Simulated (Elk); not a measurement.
A metal with nuclear charge 41.74 (Nb–Mo)

The nuclei carry fractional charges, and the cell as many electrons: an alchemical model of alloying.

Elk 11.2.3 (with local patches), all-electron APW+lo, PBE, scalar-relativistic bands, R·Kmax = 7.5, lmax = 8, energies extrapolated to zero smearing, Fermi–Dirac smearing of 0.082 eV, spheres of 2.44 bohr, meshes bcc 17×17×17, fcc 17×17×17, hcp 16×16×9; all structures at 15.43 Å³/atom, hcp at c/a = 1.62. For eight real non-magnetic metals such differences agreed with a second LAPW code within 2 meV/atom on the same meshes, but the meshes themselves leave up to 10 meV/atom. N(EF) comes from the interpolated density of states. The volume was set, not relaxed.

Q: Which structure is lowest at this volume?

A: bcc, 563 meV/atom below fcc:

```json
{"structure": "bcc", "E − E(bcc, no spin) (meV/atom)": "0.0", "N(EF), interpolated DOS (states/eV/atom)": "0.48"}
{"structure": "fcc", "E − E(bcc, no spin) (meV/atom)": "562.6", "N(EF), interpolated DOS (states/eV/atom)": "1.32"}
{"structure": "hcp", "E − E(bcc, no spin) (meV/atom)": "592.7", "N(EF), interpolated DOS (states/eV/atom)": "1.44"}
```

Time and hardware: 3 timed runs behind this took 14 to 33 s of wall time each, on one thread of Arm Neoverse V2. Launch command: `OMP_NUM_THREADS=1 elk`. The hosts were shared, so the times are rough.
